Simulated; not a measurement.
An input:

```yaml
crystal:
  lattice:
    - [8.6487006514, 0.0, 0.0]
    - [0.0, 8.6487006514, 0.0]
    - [0.0, 0.0, 8.6487006514]
  atoms:
    - { symbol: K, position: [0.0, 1.0, 1.0] }
    - { symbol: K, position: [0.5, 0.5, 0.5] }
    - { symbol: K, position: [0.25, 0.0, 0.5] }
    - { symbol: K, position: [0.75, 0.0, 0.5] }
    - { symbol: K, position: [0.5, 0.25, 0.0] }
    - { symbol: K, position: [0.5, 0.75, 0.0] }
    - { symbol: K, position: [1.0, 0.5, 0.25] }
    - { symbol: K, position: [1.0, 0.5, 0.75] }
hamiltonian:
  xc: revpbe
  pseudopotentials:
    kind: paw
    paw:
      K: "pseudopotentials/K.paw"
basis:
  ecutwfc: 420
  fft_grid_basis: typed
kpoints:
  mp_grid: { grid: [4, 4, 4], shift: [0, 0, 0] }
magnetization:
  spin_polarized: false
scf:
  occupations: { method: fermi_dirac, width: 0.1 }
output:
  write_density: true
  write_potential: true
  elf: true
  volumetric_format: npy
```

and its output:

```
Engine: dft, aarch64-unknown-linux-gnu
Pseudopotentials: kind: paw
Pseudopotential: K, paw, valence charge 9, recommended cutoff 420 eV (normal) 
Functional definition: revPBE
  parameter kappa = 1.245
  parameter beta = 0.06672455060314922
  exchange = pbe_x(kappa = kappa, mu = beta*pi^2/3)
  correlation = pbe_c(beta = beta)
Crystal: 8 atoms, lattice volume = 646.923 Å³
Basis set: ecut = 420 eV, 12557 PW (Γ)
Bands: 44, of which v1, the nominal top of the filled ones, is band 36 counted from 1 (35 counted from 0)
Symmetry: 48 space group operations
Space group: Pm-3n (ITA 223), of the structure as read, at distance tolerance 8.6e-5 Å
k-points: 10 of 64
Non-local potential: K, projectors of the file, l = 0: 3, l = 1: 2, l = 2: 2
PAW form: soft (Blöchl's): semilocal exchange-correlation on the pseudo side does not see the compensation charge
PAW frozen core: K, regenerated for the run's functional, and the local potential with it (the file was generated under x = pbe(κ = 0.804, μ = 0.2195149727645171), c = pbe(β = 0.06672455060314922))
PAW one-centre angular grid: K, 110 points (default); XC on 64 Gauss nodes
Initial density: superposition of atomic densities (neutral atoms: chi_scale 0, normalization atom), corrected by the library's trained network
Initial wavefunctions: pseudopotential atomic-orbital guess
Functional: x = revpbe(κ = 1.245, μ = 0.2195149727645171), c = pbe(β = 0.06672455060314922)
SCF iter   1: F=—  HF=-12327.062848 eV  |F-HF|=—  |Δ(HF+E_count)|=         —  Δρ=1.20e-3  dr2=5.38e-3  ethr=1.77e-3  ⟨swp⟩=13.9  Hψ=2191  notcnv=0  defer=1
SCF iter   2: F=—  HF=-12327.067676 eV  |F-HF|=—  |Δ(HF+E_count)|=   4.83e-3  Δρ=6.87e-4  dr2=1.92e-3  ethr=7.47e-6  ⟨swp⟩=3.4  Hψ=985  notcnv=0
SCF iter   3: F=—  HF=-12327.069914 eV  |F-HF|=—  |Δ(HF+E_count)|=   2.24e-3  Δρ=8.95e-5  dr2=9.04e-5  ethr=2.67e-6  ⟨swp⟩=3.0  Hψ=859  notcnv=0
SCF iter   4: F=—  HF=-12327.069819 eV  |F-HF|=—  |Δ(HF+E_count)|=   9.58e-5  Δρ=3.73e-5  dr2=2.75e-5  ethr=1.26e-7  ⟨swp⟩=2.0  Hψ=498  notcnv=0
SCF iter   5: F=—  HF=-12327.069832 eV  |F-HF|=—  |Δ(HF+E_count)|=   1.38e-5  Δρ=1.44e-5  dr2=4.59e-6  ethr=3.83e-8  ⟨swp⟩=2.0  Hψ=497  notcnv=0
SCF iter   6: F=—  HF=-12327.069833 eV  |F-HF|=—  |Δ(HF+E_count)|=   9.76e-7  Δρ=3.90e-6  dr2=3.59e-7  ethr=6.37e-9  ⟨swp⟩=2.0  Hψ=508  notcnv=0
SCF iter   7: F=-12327.069833 eV  HF=-12327.069833 eV  |F-HF|=1.01e-8  |Δ(HF+E_count)|=   1.20e-7  Δρ=1.38e-6  dr2=4.08e-8  ethr=1.39e-10  ⟨swp⟩=8.8  Hψ=1329  notcnv=0
SCF 1 converged in 7 iterations: F = -12327.069833 eV  dr2 = 4.08e-8
SCF converged after 7 iterations
Free energy (F): -12327.069833 eV
Harris-Foulkes:  -12327.069833 eV  (|F-HF|=1.01e-8)
Internal energy: -12326.879022 eV  (E = F + TS)
E sigma→0 (E₀):  -12326.974428 eV
Entropy (-TS):   -0.190812 eV (-23.851 meV/atom)
Fermi energy:    1.516376 eV
--- Per-component energies (eV) ---
  E_band       = -1170.070184
  E_kinetic    = 2018.033108
  E_local      = -6215.911882  (includes V_loc(G=0)·N_el)
  E_nonlocal   = 97.914352
  E_hartree    = 2231.426257
  E_xc         = -1074.425821
  E_vxc        = -1305.599839  (∫ρ·V_xc dr)
  E_paw        = -6274.569564  (= ΣΔE_a)
  E_vpaw       = -227.358642  (= ΣTr[D̂ρ^β])
  E_aug_tail   = -0.000028  (compensation charges beyond the density's cutoff)
  E_ewald      = -3109.056681
  E_core_change = -0.288763  (= ΣΔE_core)
  E_smearing   = -0.190812  (= −TS)
  E_closure    = 0.000000  (closes the sum)
  Σ components = -12327.069833   (vs F -12327.069833, Δ=0.00e0)
--- Band table (eV; the first three rows and the last of 10) ---
  k-point 0: bands = ["-30.7956", "-30.7947", "-30.7947", "-30.7911", "-30.7911", "-30.7911", "-30.7894", "-30.7891", "-14.2954", "-14.2954", "-14.2905", "-14.2507", "-14.2507", "-14.2507", "-14.2421", "-14.2421", "-14.2421", "-14.2246", "-14.2246", "-14.2246", "-14.2214", "-14.2214", "-14.2214", "-14.2196", "-14.2196", "-14.2196", "-14.2194", "-14.2194", "-14.2194", "-14.2139", "-14.2139", "-14.2139", "-0.5190", "1.5099", "1.5099", "1.5227", "1.6264", "1.6264", "1.6264", "3.0749", "3.0749", "3.0749", "3.1140", "3.1140"]
  k-point 1: bands = ["-30.7953", "-30.7947", "-30.7943", "-30.7917", "-30.7911", "-30.7911", "-30.7894", "-30.7892", "-14.2956", "-14.2935", "-14.2823", "-14.2501", "-14.2501", "-14.2456", "-14.2434", "-14.2434", "-14.2385", "-14.2287", "-14.2253", "-14.2253", "-14.2242", "-14.2226", "-14.2226", "-14.2224", "-14.2219", "-14.2207", "-14.2190", "-14.2190", "-14.2172", "-14.2172", "-14.2141", "-14.2141", "-0.3769", "0.7021", "1.6432", "1.6484", "1.7263", "1.7263", "2.5005", "2.5005", "2.5176", "2.6136", "2.6680", "3.1649"]
  k-point 2: bands = ["-30.7950", "-30.7950", "-30.7930", "-30.7930", "-30.7911", "-30.7911", "-30.7893", "-30.7893", "-14.2949", "-14.2949", "-14.2557", "-14.2557", "-14.2497", "-14.2497", "-14.2443", "-14.2443", "-14.2337", "-14.2337", "-14.2295", "-14.2295", "-14.2271", "-14.2271", "-14.2230", "-14.2230", "-14.2218", "-14.2218", "-14.2185", "-14.2185", "-14.2159", "-14.2159", "-14.2144", "-14.2144", "0.0394", "0.0394", "1.9808", "1.9808", "1.9961", "1.9961", "2.0501", "2.0501", "2.0779", "2.0779", "3.3436", "3.3436"]
  k-point 9: bands = ["-30.7930", "-30.7930", "-30.7930", "-30.7930", "-30.7930", "-30.7930", "-30.7894", "-30.7894", "-14.2590", "-14.2590", "-14.2590", "-14.2590", "-14.2590", "-14.2590", "-14.2351", "-14.2351", "-14.2351", "-14.2351", "-14.2351", "-14.2351", "-14.2338", "-14.2338", "-14.2238", "-14.2238", "-14.2238", "-14.2238", "-14.2218", "-14.2218", "-14.2218", "-14.2218", "-14.2218", "-14.2218", "1.0798", "1.0798", "1.0863", "1.0863", "1.0863", "1.0863", "1.0863", "1.0863", "3.9278", "3.9278", "3.9278", "3.9278"]
```

Launched by

```sh
dft run input.yaml --threads 4 --pin off --max-ram 8192MiB --backend cpu --events-out ev --progress --plain --runs-dir out
```

On 4 threads of Arm Neoverse V1 (shared host) this took about 4.7 s of wall time and 18 s of CPU time, with 0.97 GiB at the peak.
